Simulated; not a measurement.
# Two states of GdTlBiIO4

```
Gd Bi Tl O I
1.0
     4.07733   -0.03033   -0.06622
    -0.03033    3.90310    0.03648
    -0.16156    0.08901    9.44960
Gd Bi Tl O I
1 1 1 4 1
Direct
  0.99533 0.08922 0.99409
  0.48274 0.52748 0.74042
  0.51011 0.49025 0.23734
  0.45234 0.99618 0.84286
  0.01617 0.51576 0.84107
  0.50723 0.02501 0.09852
  0.03280 0.51341 0.15454
  0.02363 0.94154 0.48580
```

Method: PBE, with U_eff = 2.74 eV on Gd f (all-electron-ortho-atomic projectors); PAW, plane waves to 420 eV, 5×5×2 (shifted by 0.5, 0, 0.5 steps) mesh, fermi-dirac occupations (width 0.1 eV), atoms fixed.

State A: Gd1 up (collinear spin). State B: no moments (no spin polarisation).

Task: Compare the two self-consistent states.

Result: State A is lower by 1110.7 meV an atom at zero smearing; in free energy at this smearing B lies +1102.3 meV an atom from A.

| state | free energy (meV/atom) | largest moment in a small sphere (μB) | net moment (μB/cell) | gap on mesh (eV) | pressure (GPa) | largest force (eV/Å) |
| --- | --- | --- | --- | --- | --- | --- |
| A | 0.0 | 6.78 | 7.00 | 0.47 | 6.4 | 2.16 |
| B | 1102.3 | 0.00 | 0.00 | metal | 5.6 | 2.24 |

Origin: a cell with a point defect, so it need not be a known compound. Caveats: an odd or shifted mesh can miss the band edges, so this level's true gap may be smaller; no spin-orbit coupling, which can shift this gap by tenths of an eV; atoms or cell far from equilibrium; open f shell without moments; odd electron count without spin polarisation, so a magnetic state may lie lower; the k mesh is coarse if the cell is a metal.

Of two timed runs behind this (inputs of 8 atoms), the shorter needed 83 s of wall time and the longer 1.8 min, on one thread (processor not recorded). The program was a development build.
